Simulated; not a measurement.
LiF, NaF, KF: one prototype (honeycomb monolayer), with Li, Na, K on the same site. Each was relaxed with r2SCAN in a plane-wave code, and the gaps are read on those cells (d direct, i indirect). Computed values alone, no measurements; non-magnetic cells, some hypothetical.

```
compound  a (Å)   gap, PBE (eV)  gap, r2SCAN (eV)  gap, HSE06 (eV)
     LiF  3.086  6.80 i (K → Γ)    7.72 i (K → Γ)   8.65 i (K → Γ)
     NaF  3.686  5.47 i (K → Γ)    6.36 i (K → Γ)   7.30 i (K → Γ)
      KF  4.281  4.83 i (K → Γ)    5.67 i (K → Γ)   6.54 i (K → Γ)
```

From LiF to NaF, a changes by +0.600 Å and the HSE06 gap by -1.35 eV. From NaF to KF, a changes by +0.595 Å and the HSE06 gap by -0.76 eV.

The meshes of the hybrids are coarse, so their gaps aren't converged to the digits shown.

Cost: 15 timed runs behind this (inputs of 2 atoms) took 2.5 to 34 s of wall time each (median 13 s), on 2 threads of AMD EPYC 7R13 (Zen 3), plus one NVIDIA H100 GPU for 9 of the runs. The hosts were shared, so the times are rough. The program was a development build.
